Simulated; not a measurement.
The elements of this relaxed trial crystal are hidden behind letters.

```
lattice vectors (Å)
  -1.7029    1.7029    9.4623
   1.7029   -1.7029    9.4623
   1.7029    1.7029   -9.4623
fractional positions
X 0.6208 0.6208 0.0000
X 0.3792 0.3792 0.0000
Z 0.2500 0.7500 0.5000
Z 0.7500 0.2500 0.5000
Q 0.0000 0.0000 0.0000
```

All numbers below come from DFT PBE, scalar-relativistic, plane waves, PAW. Cutoff 420 eV, Γ-centred 16×16×16 mesh (5-atom cell), Gaussian smearing of 0.10 eV, no spin polarisation.

```
Space group                                 : I4/mmm (No. 139)
Conventional cell                           : a = 3.406 Å, c = 18.925 Å
Volume per atom                             : 21.95 Å³
Density                                     : 6.10 g/cm³
Energy over the elements                    : +0.17 eV/atom
Gap on the 16×16×16 mesh of the 5-atom cell : 0 eV (a metal)
```

Energies are uncorrected and count from the elements' standard states at the same level.

Question: X is a d-block element of period 5, Z is an s-block element of period 2 and Q is a p-block element of period 6. Which elements are they?

Answer: X = Y, Z = Be, Q = Pb, so the formula is Y2Be2Pb. Density times volume gives a mean mass of 6.10 × 21.95/1.6605 = 80.6 u per atom, and this set has 80.6 u. Around Y lie 4 Be at 2.98 Å, 4 Pb at 3.32 Å and 4 Y at 3.41 Å; around Be lie 4 Be at 2.41 Å and 4 Y at 2.98 Å; Pb is surrounded by 8 Y at 3.32 Å and 4 Pb at 3.41 Å. Other sets within the hints have nearly the same mass, so mass alone doesn't settle it; this one was computed.

These runs have no spin–orbit coupling, which can matter for Pb. A structure relaxed within its symmetry needn't be a true minimum. Another cell of Y2Be2Pb relaxed alike, in C2/m, lies 0.36 eV/atom lower, so this cell isn't the stable form at this level.

Wall time of the runs, where recorded: PBE single point (5 atoms), 2.1 s; PBE cell relaxation (3 runs, 5 to 10 atoms), 75 s to 3.3 min each. They ran on one thread of Intel Xeon 6975P-C (Granite Rapids). Launch command: `dft run input.yaml --threads 1 --pin off --max-ram 2560MiB --backend cpu --events-out ev --progress --plain --runs-dir out`. This isn't a like-for-like benchmark. The hosts were shared with other jobs. The program was a development build.
